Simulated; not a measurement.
# Ga2AsP: the cell at several levels of theory, part 2 of 2

The system is Ga2AsP, ordered on the wurtzite lattice (Pmc2_1) with 8 atoms a cell, a generated structure that needn't be the ground state.

Plane waves.

**3. Relaxing with r2SCAN**

It starts from the cell of step 2.

Contents of input.yaml:

```yaml
crystal:
  lattice:
    - [3.9657576824, 0.0, 0.0]
    - [0.0, 6.864054826, 0.0]
    - [0.0, 0.0, 6.5290706106]
  atoms:
    - { symbol: P, position: [0.0, 0.6644769639, 0.0003429763] }
    - { symbol: As, position: [0.5, 0.1684211977, 0.0005728775] }
    - { symbol: As, position: [0.5, 0.8315788023, 0.5005728775] }
    - { symbol: P, position: [0.0, 0.3355230361, 0.5003429763] }
    - { symbol: Ga, position: [0.0, 0.6594356048, 0.3679089184] }
    - { symbol: Ga, position: [0.5, 0.174264132, 0.3811752278] }
    - { symbol: Ga, position: [0.5, 0.825735868, 0.8811752278] }
    - { symbol: Ga, position: [0.0, 0.3405643952, 0.8679089184] }
kpoints:
  mp_grid: { grid: [6, 4, 4] }
hamiltonian:
  xc: r2scan
scf:
  occupations: { method: fermi_dirac, width: 0.02 }
relax:
  f_tol: 0.005
  cell: {}
output:
  write_density: true
  write_potential: true
  elf: true
  volumetric_format: npy
```

On the command line:

```bash
$ dft run input.yaml --threads 2 --pin off --max-ram 29491MiB --backend cpu --events-out ev --progress --plain --runs-dir out
```

What it wrote:

```text
[... 2 set-up lines as earlier in the session ...]
Pseudopotential: P, paw, valence charge 5, recommended cutoff 500 eV (meta_gga), P.paw
Pseudopotential: As, paw, valence charge 15, recommended cutoff 500 eV (meta_gga), As.paw
Pseudopotential: Ga, paw, valence charge 13, recommended cutoff 500 eV (meta_gga), Ga.paw
Functional definition: r2SCAN
  parameter k0 = 0.174
  parameter k1 = 0.065
  parameter a1 = 4.9479
  exchange = r2scan_x(k0 = k0, k1 = k1, a1 = a1)
  correlation = r2scan_c
Crystal: 8 atoms, lattice volume = 177.729 Å³
Basis set: ecut = 500 eV, 4505 PW (Γ), exchange–correlation on 120×216×192 points (64 copies of the dense FFT grid, shifted against one another)
Bands: 56, of which v1, the nominal top of the filled ones, is band 46 counted from 1 (45 counted from 0)
[... 1 set-up line as earlier in the session ...]
Space group: Pmc21 (ITA 26), of the structure as read, at distance tolerance 5.6e-5 Å
k-points: 36 of 96 (time reversal used)
[... 4 set-up lines as earlier in the session ...]
PAW frozen core: P, regenerated for the run's functional (the file was generated under x = pbe(κ = 0.804, μ = 0.2195149727645171), c = pbe(β = 0.06672455060314922))
PAW frozen core: As, regenerated for the run's functional (the file was generated under x = pbe(κ = 0.804, μ = 0.2195149727645171), c = pbe(β = 0.06672455060314922))
PAW frozen core: Ga, regenerated for the run's functional (the file was generated under x = pbe(κ = 0.804, μ = 0.2195149727645171), c = pbe(β = 0.06672455060314922))
PAW one-centre angular grid: P, 302 points (default); XC on 160 Gauss nodes
PAW one-centre angular grid: As, 590 points (default); XC on 160 Gauss nodes
PAW one-centre angular grid: Ga, 590 points (default); XC on 160 Gauss nodes
[... 2 set-up lines as earlier in the session ...]
Functional: x = r2scan, c = r2scan; τ floored in thin density (d = 2e-4 eV/Å³)
SCF iter   1: F=—  HF=-26412.269156 eV  |F-HF|=—  |Δ(HF+E_count)|=         —  Δρ=8.55e-3  dr2=7.19e-2  dr2_τ=2.01e-2  ethr=1.77e-3  ⟨swp⟩=6.9  Hψ=8040  notcnv=0  defer=3
preconditioner: auto → Resta (q_TF=auto, 2.445 Å⁻¹)  ε∞=3.5  [insulator: Δε(μ)=1.208 eV  Ē_g=14.911 eV  σ=0.020 eV  W_gap=1.00  n_scr=42 (ndim 8)  ℏωp=23.6 eV  f_vac=0.054  D(μ)=0.00/eV (n_scr^D=0)  ε∞_Penn≈3.5]
SCF iter   2: F=—  HF=-26412.295315 eV  |F-HF|=—  |Δ(HF+E_count)|=   2.62e-2  Δρ=2.12e-3  dr2=4.99e-3  dr2_τ=3.39e-4  ethr=7.82e-5  ⟨swp⟩=3.0  Hψ=4388  notcnv=0  defer=164
SCF iter   3: F=—  HF=-26412.293887 eV  |F-HF|=—  |Δ(HF+E_count)|=   1.43e-3  Δρ=1.89e-3  dr2=2.73e-3  dr2_τ=3.73e-5  ethr=5.43e-6  ⟨swp⟩=2.0  Hψ=3343  notcnv=0  defer=164
SCF iter   4: F=—  HF=-26412.294313 eV  |F-HF|=—  |Δ(HF+E_count)|=   4.26e-4  Δρ=3.46e-4  dr2=1.93e-4  dr2_τ=3.45e-6  ethr=2.96e-6  ⟨swp⟩=2.7  Hψ=3255  notcnv=0  defer=164
SCF iter   5: F=—  HF=-26412.294312 eV  |F-HF|=—  |Δ(HF+E_count)|=   6.72e-7  Δρ=9.02e-5  dr2=1.33e-5  dr2_τ=5.16e-7  ethr=2.10e-7  ⟨swp⟩=2.0  Hψ=3508  notcnv=0  defer=164
SCF iter   6: F=—  HF=-26412.294359 eV  |F-HF|=—  |Δ(HF+E_count)|=   4.66e-5  Δρ=3.80e-5  dr2=2.98e-6  dr2_τ=9.61e-8  ethr=1.45e-8  ⟨swp⟩=2.0  Hψ=3508  notcnv=0  defer=164
SCF iter   7: F=—  HF=-26412.294361 eV  |F-HF|=—  |Δ(HF+E_count)|=   2.71e-6  Δρ=7.29e-6  dr2=1.21e-7  dr2_τ=2.24e-9  ethr=3.24e-9  ⟨swp⟩=3.0  Hψ=3567  notcnv=0  defer=164
SCF iter   8: F=-26412.294361 eV  HF=-26412.294361 eV  |F-HF|=7.09e-8  |Δ(HF+E_count)|=   8.65e-8  Δρ=4.47e-6  dr2=2.74e-8  dr2_τ=5.74e-10  ethr=1.09e-10  ⟨swp⟩=9.5  Hψ=13447  notcnv=0
SCF 1 converged in 8 iterations: F = -26412.294361 eV  dr2 = 2.74e-8
relax step   1: F+E_penalty+E_count = -26412.29436143 eV  Δ(F+E_penalty+E_count) = +0.000e0 eV  max|allowed force component| = 3.694e-2 eV/Å  Δτ_max = 0.0000 Å  P = -2.572 GPa  Ω = 177.729 Å³  (8 SCF iters, dr2 threshold 1.00e-7 eV, accepted)
Crystal: 8 atoms, lattice volume = 172.258 Å³
Basis set: ecut = 500 eV, 4393 PW (Γ), exchange–correlation on 120×216×192 points (64 copies of the dense FFT grid, shifted against one another)
[... 2 set-up lines as earlier in the session ...]
iter 1 solved again at ethr=4.74e-6 eV; its pass at ethr=3.10e-3 eV (dr2=4.36e-3 eV) is discarded
SCF iter   1: F=—  HF=-26412.312002 eV  |F-HF|=—  |Δ(HF+E_count)|=         —  Δρ=1.54e-3  dr2=4.40e-3  dr2_τ=8.21e-3  ethr=4.74e-6  ⟨swp⟩=2.9  Hψ=9737  notcnv=0
preconditioner: auto → Resta (q_TF=auto, 2.457 Å⁻¹)  ε∞=3.6  [insulator: Δε(μ)=1.328 eV  Ē_g=14.914 eV  σ=0.020 eV  W_gap=1.00  n_scr=42 (ndim 8)  ℏωp=24.0 eV  f_vac=0.042  D(μ)=0.00/eV (n_scr^D=0)  ε∞_Penn≈3.6]
SCF iter   2: F=—  HF=-26412.345684 eV  |F-HF|=—  |Δ(HF+E_count)|=   3.37e-2  Δρ=1.08e-3  dr2=2.35e-3  dr2_τ=1.48e-5  ethr=4.74e-6  ⟨swp⟩=3.0  Hψ=4011  notcnv=0
SCF iter   3: F=—  HF=-26412.345584 eV  |F-HF|=—  |Δ(HF+E_count)|=   1.00e-4  Δρ=4.58e-4  dr2=4.62e-4  dr2_τ=5.48e-6  ethr=2.55e-6  ⟨swp⟩=2.0  Hψ=2516  notcnv=0
SCF iter   4: F=—  HF=-26412.345684 eV  |F-HF|=—  |Δ(HF+E_count)|=   1.01e-4  Δρ=1.90e-4  dr2=3.25e-5  dr2_τ=8.09e-7  ethr=5.03e-7  ⟨swp⟩=2.0  Hψ=3672  notcnv=0
SCF iter   5: F=—  HF=-26412.345662 eV  |F-HF|=—  |Δ(HF+E_count)|=   2.19e-5  Δρ=6.90e-5  dr2=1.19e-5  dr2_τ=1.16e-7  ethr=3.53e-8  ⟨swp⟩=2.0  Hψ=3672  notcnv=0
SCF iter   6: F=—  HF=-26412.345662 eV  |F-HF|=—  |Δ(HF+E_count)|=   6.92e-7  Δρ=4.26e-5  dr2=3.21e-6  dr2_τ=2.48e-8  ethr=1.30e-8  ⟨swp⟩=2.0  Hψ=3304  notcnv=0
SCF iter   7: F=-26412.345661 eV  HF=-26412.345662 eV  |F-HF|=1.85e-7  |Δ(HF+E_count)|=   1.42e-7  Δρ=1.82e-5  dr2=6.54e-7  dr2_τ=4.22e-9  ethr=8.70e-10  ⟨swp⟩=10.2  Hψ=15930  notcnv=0
SCF 2 converged in 7 iterations: F = -26412.345661 eV  dr2 = 6.54e-7
  Residual-converged pass: ⟨swp⟩=1.2  Hψ=2186  notcnv=0  max |occ|·‖R‖ = 7.0e-9 eV (tolerance 1.0e-8 eV)  dr2=6.54e-7  dr2_τ=4.22e-9  dr2_onsite=1.38e-7  max |Δocc| = 2.1e-26
relax step   2: F+E_penalty+E_count = -26412.34566137 eV  Δ(F+E_penalty+E_count) = -5.130e-2 eV  max|allowed force component| = 4.541e-2 eV/Å  Δτ_max = 0.0097 Å  P = -0.286 GPa  Ω = 172.258 Å³  energy of the carried Pulay correction = +1.380e-3 eV  (7 SCF iters, dr2 threshold 8.00e-7 eV, accepted)
Crystal: 8 atoms, lattice volume = 171.588 Å³
Basis set: ecut = 500 eV, 4377 PW (Γ), exchange–correlation on 120×216×192 points (64 copies of the dense FFT grid, shifted against one another)
iter 1 solved again at ethr=2.81e-7 eV; its pass at ethr=3.10e-3 eV (dr2=2.58e-4 eV) is discarded
SCF iter   1: F=—  HF=-26412.345396 eV  |F-HF|=—  |Δ(HF+E_count)|=         —  Δρ=5.69e-4  dr2=2.54e-4  dr2_τ=5.73e-4  ethr=2.81e-7  ⟨swp⟩=2.6  Hψ=8916  notcnv=0
preconditioner: auto → Resta (q_TF=auto, 2.459 Å⁻¹)  ε∞=3.6  [insulator: Δε(μ)=1.355 eV  Ē_g=14.919 eV  σ=0.020 eV  W_gap=1.00  n_scr=42 (ndim 8)  ℏωp=24.1 eV  f_vac=0.046  D(μ)=0.00/eV (n_scr^D=0)  ε∞_Penn≈3.6]
SCF iter   2: F=—  HF=-26412.346790 eV  |F-HF|=—  |Δ(HF+E_count)|=   1.39e-3  Δρ=3.26e-4  dr2=8.99e-5  dr2_τ=1.20e-6  ethr=2.76e-7  ⟨swp⟩=2.0  Hψ=3447  notcnv=0
SCF iter   3: F=—  HF=-26412.346834 eV  |F-HF|=—  |Δ(HF+E_count)|=   4.37e-5  Δρ=1.21e-4  dr2=1.74e-5  dr2_τ=1.84e-7  ethr=9.78e-8  ⟨swp⟩=2.1  Hψ=2498  notcnv=0
SCF iter   4: F=—  HF=-26412.346839 eV  |F-HF|=—  |Δ(HF+E_count)|=   5.07e-6  Δρ=3.01e-5  dr2=1.49e-6  dr2_τ=3.02e-8  ethr=1.89e-8  ⟨swp⟩=2.0  Hψ=3276  notcnv=0
SCF iter   5: F=—  HF=-26412.346839 eV  |F-HF|=—  |Δ(HF+E_count)|=   2.15e-7  Δρ=1.36e-5  dr2=3.19e-7  dr2_τ=5.49e-9  ethr=1.62e-9  ⟨swp⟩=2.0  Hψ=3311  notcnv=0
SCF iter   6: F=-26412.346839 eV  HF=-26412.346839 eV  |F-HF|=1.82e-8  |Δ(HF+E_count)|=   1.10e-7  Δρ=3.71e-6  dr2=2.30e-8  dr2_τ=6.96e-10  ethr=2.27e-10  ⟨swp⟩=9.5  Hψ=13353  notcnv=0
SCF 3 converged in 6 iterations: F = -26412.346839 eV  dr2 = 2.30e-8
  Residual-converged pass: ⟨swp⟩=1.0  Hψ=2160  notcnv=0  max |occ|·‖R‖ = 7.1e-9 eV (tolerance 1.0e-8 eV)  dr2=2.30e-8  dr2_τ=6.96e-10  dr2_onsite=2.94e-9  max |Δocc| = 1.0e-25
relax step   3: F+E_penalty+E_count = -26412.34683886 eV  Δ(F+E_penalty+E_count) = -1.177e-3 eV  max|allowed force component| = 4.131e-3 eV/Å  Δτ_max = 0.0053 Å  P = +0.022 GPa  Ω = 171.588 Å³  energy of the carried Pulay correction = +1.553e-3 eV  (6 SCF iters, dr2 threshold 2.09e-7 eV, accepted)
Basis set: ecut = 500 eV, 4377 PW (Γ), exchange–correlation on 120×200×192 points (64 copies of the dense FFT grid, shifted against one another)
Initial wavefunctions: pseudopotential atomic-orbital guess (no wavefunctions were taken with the density)
iter 1 solved again at ethr=4.63e-7 eV; its pass at ethr=3.10e-3 eV (dr2=4.26e-4 eV) is discarded
SCF iter   1: F=—  HF=-26412.345438 eV  |F-HF|=—  |Δ(HF+E_count)|=         —  Δρ=4.36e-5  dr2=1.16e-6  dr2_τ=6.45e-7  ethr=4.63e-7  ⟨swp⟩=3.1  Hψ=13229  notcnv=0
preconditioner: auto → Resta (q_TF=auto, 2.459 Å⁻¹)  ε∞=3.6  [insulator: Δε(μ)=1.360 eV  Ē_g=14.918 eV  σ=0.020 eV  W_gap=1.00  n_scr=42 (ndim 8)  ℏωp=24.1 eV  f_vac=0.047  D(μ)=0.00/eV (n_scr^D=0)  ε∞_Penn≈3.6]
SCF iter   2: F=—  HF=-26412.345414 eV  |F-HF|=—  |Δ(HF+E_count)|=   2.38e-5  Δρ=2.97e-5  dr2=6.88e-7  dr2_τ=2.22e-8  ethr=1.26e-9  ⟨swp⟩=2.5  Hψ=3740  notcnv=0
SCF iter   3: F=—  HF=-26412.345414 eV  |F-HF|=—  |Δ(HF+E_count)|=   1.70e-7  Δρ=4.29e-6  dr2=2.21e-8  dr2_τ=2.22e-9  ethr=7.47e-10  ⟨swp⟩=2.0  Hψ=3301  notcnv=0
SCF iter   4: F=—  HF=-26412.345414 eV  |F-HF|=—  |Δ(HF+E_count)|=   4.73e-8  Δρ=2.15e-6  dr2=4.80e-9  dr2_τ=3.82e-11  ethr=2.40e-11  ⟨swp⟩=2.0  Hψ=3312  notcnv=0
SCF iter   5: F=—  HF=-26412.345414 eV  |F-HF|=—  |Δ(HF+E_count)|=  7.68e-10  Δρ=7.94e-7  dr2=4.13e-10  dr2_τ=1.93e-11  ethr=5.22e-12  ⟨swp⟩=2.0  Hψ=3312  notcnv=0
SCF iter   6: F=-26412.345414 eV  HF=-26412.345414 eV  |F-HF|=1.46e-11  |Δ(HF+E_count)|=  1.67e-10  Δρ=3.08e-7  dr2=7.29e-11  dr2_τ=1.44e-12  ethr=1.00e-12  ⟨swp⟩=8.0  Hψ=10514  notcnv=0
SCF 4 converged in 6 iterations: F = -26412.345414 eV  dr2 = 7.29e-11
relax step   4: F+E_penalty+E_count = -26412.34541408 eV  Δ(F+E_penalty+E_count) = +1.425e-3 eV  max|allowed force component| = 4.163e-3 eV/Å  Δτ_max = 0.0000 Å  P = +0.015 GPa  Ω = 171.588 Å³  stress off target by 3.66e-2 GPa  SCF on the basis re-selected at this cell (its energy is not comparable with the rows above)  (6 SCF iters)
basis re-selected at this cell: Δ(F+E_penalty+E_count) = +1.425e-3 eV, ΔP = -0.006 GPa vs the last step (what re-selecting the basis moved, of the pressure what is left beyond the Pulay correction that the steps carried, after the strain that the cell walked since its last selection, with what the two solves' SCF thresholds leave and, on support functions, any second-order correction that the steps lacked; it is no measure of the basis error at this ecutwfc). The dense FFT grid was sized anew with the basis: this SCF ran on 30×50×48 points, the steps before it on 30×54×48, so part of this shift can come from that change (see relax.cell in the input reference). This SCF's stress stands 3.66e-2 GPa from its target on what of the cell is left free (relax.cell.stress_tol is 5.00e-2 GPa) and its largest allowed force component is 4.16e-3 eV/Å (relax.f_tol is 5.00e-3 eV/Å): within both
SCF converged after 6 iterations
Free energy (F): -26412.345414 eV
Harris-Foulkes:  -26412.345414 eV  (|F-HF|=1.46e-11)
Internal energy: -26412.345414 eV  (E = F + TS)
E sigma→0 (E₀):  -26412.345414 eV
Fermi energy:    8.238978 eV
--- Per-component energies (eV) ---
  E_band       = -803.836071
  E_kinetic    = 807.900333
  E_local      = -12646.723997  (includes V_loc(G=0)·N_el)
  E_nonlocal   = 435.285604
  E_hartree    = 6193.982063
  E_xc         = -514.994166
  E_vxc        = -537.178372  (∫ρ·V_xc dr)
  E_paw        = -12864.100974  (= ΣΔE_a)
  E_vpaw       = -1278.096505  (= ΣTr[D̂ρ^β])
  E_aug_tail   = -0.000176  (compensation charges beyond the density's cutoff)
  E_vtau       = 27.013637  (kinetic-family band-sum trace: ∫τ·v_τ [+ j·A + Jᵃ·Aᵃ] dr)
  E_ewald      = -7817.985322
  E_core_change = -5.708779  (= ΣΔE_core)
  E_smearing   = -0.000000  (= −TS)
  E_closure    = -0.000000  (closes the sum)
  Σ components = -26412.345414   (vs F -26412.345414, Δ=0.00e0)
--- Forces (eV/Å), atoms counted from 1 ---
  atom   1  P     -0.00000000    -0.00091893     0.00349927
  atom   2  As     0.00000000     0.00044989    -0.00086370
  atom   3  As     0.00000000    -0.00044989    -0.00086370
  atom   4  P      0.00000000     0.00091893     0.00349927
  atom   5  Ga     0.00000000     0.00345783     0.00038037
  atom   6  Ga    -0.00000000    -0.00416344    -0.00302011
  atom   7  Ga    -0.00000000     0.00416344    -0.00302011
  atom   8  Ga     0.00000000    -0.00345783     0.00038037
  max |Σ_I F_I| component: 8.36e-6 eV/Å
--- Stress (GPa, compression-positive) ---
       -0.001780       0.000000       0.000000
        0.000000       0.010632      -0.000000
        0.000000      -0.000000       0.036589
  P = ⅓ Tr σ = 0.0151 GPa (0.151 kbar)
--- Band table (eV; the first three rows and the last of 36) ---
  k-point 0: bands = ["-28.1862", "-28.1860", "-28.1817", "-28.1812", "-28.1804", "-28.1803", "-28.1706", "-28.1703", "-28.1673", "-28.1672", "-7.8204", "-7.7962", "-7.7862", "-7.7012", "-7.7008", "-7.6950", "-7.6869", "-7.6753", "-7.6641", "-7.6520", "-7.6375", "-7.6289", "-7.6288", "-7.6249", "-7.6156", "-7.6033", "-7.5847", "-7.5683", "-7.5671", "-7.5632", "-5.6857", "-3.8479", "-3.5932", "-2.8277", "0.4959", "0.5763", "1.6218", "3.2194", "4.6354", "5.0116", "5.9177", "6.2276", "6.5620", "7.3273", "7.5233", "7.5574", "8.9173", "9.1219", "9.2632", "10.4475", "11.3716", "11.4098", "11.6211", "11.7775", "12.4184", "13.3366"]
  k-point 1: bands = ["-28.1862", "-28.1861", "-28.1816", "-28.1813", "-28.1804", "-28.1803", "-28.1705", "-28.1703", "-28.1673", "-28.1672", "-7.8154", "-7.7969", "-7.7766", "-7.7151", "-7.6997", "-7.6952", "-7.6866", "-7.6783", "-7.6621", "-7.6492", "-7.6412", "-7.6328", "-7.6325", "-7.6202", "-7.6129", "-7.6046", "-7.5812", "-7.5685", "-7.5682", "-7.5648", "-5.4863", "-4.1762", "-3.5919", "-2.9606", "0.4129", "1.1643", "1.4512", "3.9158", "4.8080", "5.4887", "5.6002", "5.7765", "6.3817", "6.5415", "7.2831", "7.3194", "9.1170", "9.3391", "9.4016", "10.2073", "11.3791", "11.6033", "11.8286", "11.9861", "12.1916", "12.9088"]
  k-point 2: bands = ["-28.1861", "-28.1861", "-28.1814", "-28.1814", "-28.1803", "-28.1803", "-28.1704", "-28.1704", "-28.1673", "-28.1673", "-7.8048", "-7.8048", "-7.7473", "-7.7473", "-7.6970", "-7.6970", "-7.6836", "-7.6836", "-7.6549", "-7.6549", "-7.6414", "-7.6414", "-7.6237", "-7.6237", "-7.6081", "-7.6081", "-7.5739", "-7.5739", "-7.5673", "-7.5673", "-4.9265", "-4.9265", "-3.2909", "-3.2909", "0.6079", "0.6079", "3.2914", "3.2914", "5.2582", "5.2582", "5.2698", "5.2698", "6.7953", "6.7953", "6.8488", "6.8488", "9.2742", "9.2742", "9.7002", "9.7002", "10.8298", "10.8298", "12.1936", "12.1936", "12.2581", "12.2581"]
  k-point 35: bands = ["-28.1860", "-28.1860", "-28.1809", "-28.1809", "-28.1806", "-28.1806", "-28.1690", "-28.1690", "-28.1678", "-28.1678", "-7.8086", "-7.8086", "-7.7982", "-7.7982", "-7.6783", "-7.6783", "-7.6584", "-7.6584", "-7.6527", "-7.6527", "-7.6411", "-7.6411", "-7.6168", "-7.6168", "-7.6114", "-7.6114", "-7.5779", "-7.5779", "-7.5651", "-7.5651", "-3.4211", "-3.4211", "-3.1820", "-3.1820", "0.5174", "0.5174", "0.6961", "0.6961", "5.0563", "5.0563", "5.2891", "5.2891", "5.3445", "5.3445", "5.4946", "5.4946", "9.1689", "9.1689", "9.4389", "9.4389", "10.7408", "10.7408", "10.9295", "10.9295", "14.6463", "14.6463"]
--- Relaxed structure (3 steps of the walk, 3 accepted, 1 SCFs on fresh bases) ---
  F+E_penalty+E_count = -26412.34541408 eV   max|allowed force component| = 4.163e-3 eV/Å   (the final SCF, on the basis selected at the relaxed cell)
  cell:  # Å, volume = 171.5880 Å³
    - [3.9184568581054173, 5.2491742127899715e-18, -2.173537886567293e-33]
    - [9.085431454301746e-18, 6.7822559581657105, -1.8810129632980003e-33]
    - [-3.5784290097179914e-33, -1.7892145048589957e-33, 6.456507943236853]
  atoms:
    - { symbol: P, position: [-2.2195150403930433e-20, 0.6647079699151826, 0.00039855324171406386] }
    - { symbol: As, position: [0.5, 0.16832262632915693, 0.0007478792129358252] }
    - { symbol: As, position: [0.5, 0.8316773736708429, 0.5007478792129357] }
    - { symbol: P, position: [2.2195150403930024e-20, 0.33529203008481734, 0.5003985532417141] }
    - { symbol: Ga, position: [-3.3690758596976487e-20, 0.6597862565302351, 0.36816216942715757] }
    - { symbol: Ga, position: [0.5, 0.17380737104397562, 0.3806913981181924] }
    - { symbol: Ga, position: [0.5, 0.8261926289560243, 0.8806913981181925] }
    - { symbol: Ga, position: [3.3690758596975885e-20, 0.3402137434697648, 0.8681621694271574] }
```

It took 93 s on 2 threads of AMD EPYC 7R13 (Zen 3), shared host; peak memory 1.1 GiB.

The steps:

```csv
step,energy change (meV/atom),largest force (eV/Å),pressure (GPa),volume (Å³/atom)
1,0.0,0.0369,-2.57,22.216
2,-6.4,0.0454,-0.29,21.532
3,-6.6,0.0041,0.02,21.449
4,-6.4,0.0042,0.02,21.449
```

Step 4 solves the same cell on a plane-wave basis chosen anew, so the energy can jump there without a move.

The table lists every geometry solved, with passes on a fresh basis, whose energies don't compare exactly with the rows above.

```
                       before   after   change
                a (Å)   3.966   3.918  -1.19 %
                b (Å)   6.864   6.782  -1.19 %
                c (Å)   6.529   6.457  -1.11 %
     volume (Å³/atom)  22.216  21.449  -3.46 %
shortest distance (Å)   2.386   2.361  -1.05 %
          space group  Pmc2_1  Pmc2_1     same
```

Density in a lattice plane of the grid's cell (edges 6.78 and 6.46 Å, at 0.000 of the third edge), which holds P and Ga.

Ten even steps from '0' (0.01 e/Å³) to '9' (39.07 e/Å³):
```
000000001000000000000000
000000027400000000000000
000000039600000000000000
000000002100000000000000
000000000000000000000000
000000000000000000000000
000000000000000000000000
000000000000000000000000
000000000000000000000000
000000000000000000000000
000000000000000000000000
000000000000000472000000
000000000000000593000000
000000000000000110000000
000000000000000000000000
000000000000000000000000
000000000000000000000000
000000000000000000000000
000000000000000000000000
000000000000000000000000
```
Columns run along the first of these edges and rows up along the second, over one cell in 24 and 20 even steps from the bottom left corner. Atoms in the plane (fractional): P at (0.66, 0.00), P at (0.34, 0.50), Ga at (0.66, 0.37), Ga at (0.34, 0.87).

ELF in the same plane.

Ten even steps from ' ' (0.01) to '@' (0.91):
```
      ..::::::......::==%%@@%%::  ::##%%##==..  
      ..::::..      ..--**@@@@##++**%%%%**--..  
      ..::::..  ..  ..::==##%%########**==::    
      ..::::::..    ..::--==++++++====--..      
      ..::::--::::::::::::............          
      ..::++**********++::..                    
      ..==##%%@@@@@@@@##==::                    
      ::++##%%%%%%@@%%%%**==::........          
    ..--**##++..  ::**%%%%**--::::::::::..      
    ..==####==      **@@@@**--::::::::::::..    
    ..==##%%**..  ::%%@@%%==::......::::::..    
    ..--**%%%%##++##@@@@**--..      ..::::..    
      ::==**########%%##==::..  ..  ..::::..    
        ..--==++++++++==--::..    ..::::::..    
            ............::::::::::::::::::..    
                      ..--++**********++::..    
                      ::==##@@@@@@@@%%##==..    
            ........::==**%%%%%%%%%%%%##++::    
        ..::::::::::--**%%%%**::..::++##**--..  
      ..::::::::::::--**@@@@**      ==####==..  
```
Columns run along the first of these edges and rows up along the second, over one cell in 24 and 20 even steps from the bottom left corner. Atoms in the plane (fractional): P at (0.66, 0.00), P at (0.34, 0.50), Ga at (0.66, 0.37), Ga at (0.34, 0.87).

Both are smooth fields of the valence electrons: close to the nuclei they are not physical.

Outside the cores ELF peaks at 0.92 on the P–Ga line, 0.8 Å from P; 0.91 in the shell around P, 0.7 Å from P; 0.80 on the As–Ga line, 1.2 Å from As.

**4. The cells side by side**

What follows sums up all 2 parts.

| level | a (Å) | b (Å) | c (Å) | volume (Å³/atom) | space group | SCF geometries |
| --- | --- | --- | --- | --- | --- | --- |
| PBE | 3.966 | 6.864 | 6.529 | 22.216 | Pmc2_1 | 8 |
| r2SCAN | 3.918 | 6.782 | 6.457 | 21.449 | Pmc2_1 | 4 |

**Reading.** The first relaxation changed the volume by +16.1 % from the start. r2SCAN gives the smallest cell and PBE the largest; they differ by 3.6 % in volume, a mean of 1.2 % in length.
